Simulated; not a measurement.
Structure search for TiGe4Mo

Level of theory: DFT PBE, scalar-relativistic, plane waves, PAW. All cells share a 420 eV cutoff and Γ-centred k meshes spaced at most about 0.3 Å⁻¹ (about 0.25 or finer for metals, 2π included). No spin polarisation.

Energies over the elements count from the elements' standard structures at the same level, with no fitted energy shifts.

These are static total energies at zero pressure. The comparison covers the computed candidates alone. The k mesh leaves some 4 meV/atom of noise in the energy of each metallic cell.

Invented guesses were relaxed alike, and ends that match in structure were merged. ΔE counts from the first row. Coordination counts Ge atoms around Mo and Ti (those within 1.25 times the shortest such distance or 1.15 times the sum of covalent radii, 1.27 where that leaves under three). The ends were matched against large subsets of the Crystallography Open Database and the Materials Project, so a missing match doesn't prove that a structure is unreported.

| # | reached from | type and space group | atoms | Å³/atom | coordination | ΔE (meV/atom) | gap on mesh (eV) | in databases | checks |
| --- | --- | --- | --- | --- | --- | --- | --- | --- | --- |
| 1 | Ti/Mo ordered on a cell of TiGe2 | F222 (No. 22) | 6 | 15.8 | Ti 10, Mo 10 | 0 | 0.00 | no match | - |
| 2 | Ti/Mo ordered on a cell of Ge2Mo | Cmmm (No. 65) | 6 | 15.8 | Ti 10, Mo 10 | 24 | 0.00 | no match | - |
| 3 | Ti/Mo ordered on a cell of Ge2Mo | P4/mmm (No. 123) | 6 | 15.8 | Ti 10, Mo 10 | 26 | 0.00 | no match | no imaginary mode on a 2×2×1 q mesh |

The lowest: Space group F222 (No. 22), orthorhombic, a = 4.948 Å, b = 8.700 Å, c = 8.811 Å. Around Ti lie 4 Ge at 2.63 Å, 6 Ge at 2.83–2.97 Å and 4 Mo at 3.33 Å; Ge on its first site is surrounded by 2 Ge at 2.61 Å, 2 Ti at 2.63 Å, 3 Ge at 2.86–2.89 Å, 3 Mo at 2.86–2.92 Å and 4 Ge at 3.30–3.36 Å; Ge on its second site has 2 Ge at 2.61 Å, 2 Mo at 2.65 Å, 1 Ge at 2.77 Å, 3 Ti at 2.83–2.97 Å, 2 Ge at 2.94 Å and 4 Ge at 3.30–3.36 Å; Mo has 4 Ge at 2.65 Å, 6 Ge at 2.86–2.92 Å and 4 Ti at 3.33 Å. Its energy over the elements is −0.24 eV/atom. A negative formation energy is needed for stability but isn't enough: competing phases decide. An observed structure of this formula, if there is one, may be missing.

```
Ti Ge Mo
1.0
     0.00000    4.35025    4.40545
     2.47410    0.00000    4.40545
     2.47410    4.35025    0.00000
Ti Ge Mo
1 4 1
Direct
  0.50000 0.50000 0.50000
  0.08585 0.41415 0.08585
  0.15901 0.84099 0.15901
  0.84099 0.15901 0.84099
  0.41415 0.08585 0.41415
  0.75000 0.75000 0.75000
```

The second: Space group Cmmm (No. 65), orthorhombic, a = 4.755 Å, b = 8.412 Å, c = 4.729 Å. Around Ti lie 10 Ge at 2.73–2.82 Å and 4 Mo at 3.35 Å; Ge on its first site has 5 Ge at 2.71–2.81 Å, 2 Ti at 2.73 Å, 3 Mo at 2.74–2.85 Å and 4 Ge at 3.35 Å; Ge on its second site is surrounded by 2 Mo at 2.74 Å, 3 Ti at 2.75–2.82 Å, 5 Ge at 2.76–2.78 Å and 4 Ge at 3.35 Å; Mo has 10 Ge at 2.74–2.85 Å and 4 Ti at 3.35 Å. Counting Ge atoms around Mo and Ti, the first and the second both have Ti 10, Mo 10. The first holds Ge–Ge chains (shortest 2.61 Å); in the second the shortest Ge–Ge distance is 2.71 Å, near bonding range too. Shaken at random and relaxed again, row 1 came back. Shaken at random and relaxed again, row 3 came back. Cells without such a test can be saddle points. Some structure types and database cells were kept out of the candidates from the start, so a known form may be missing.
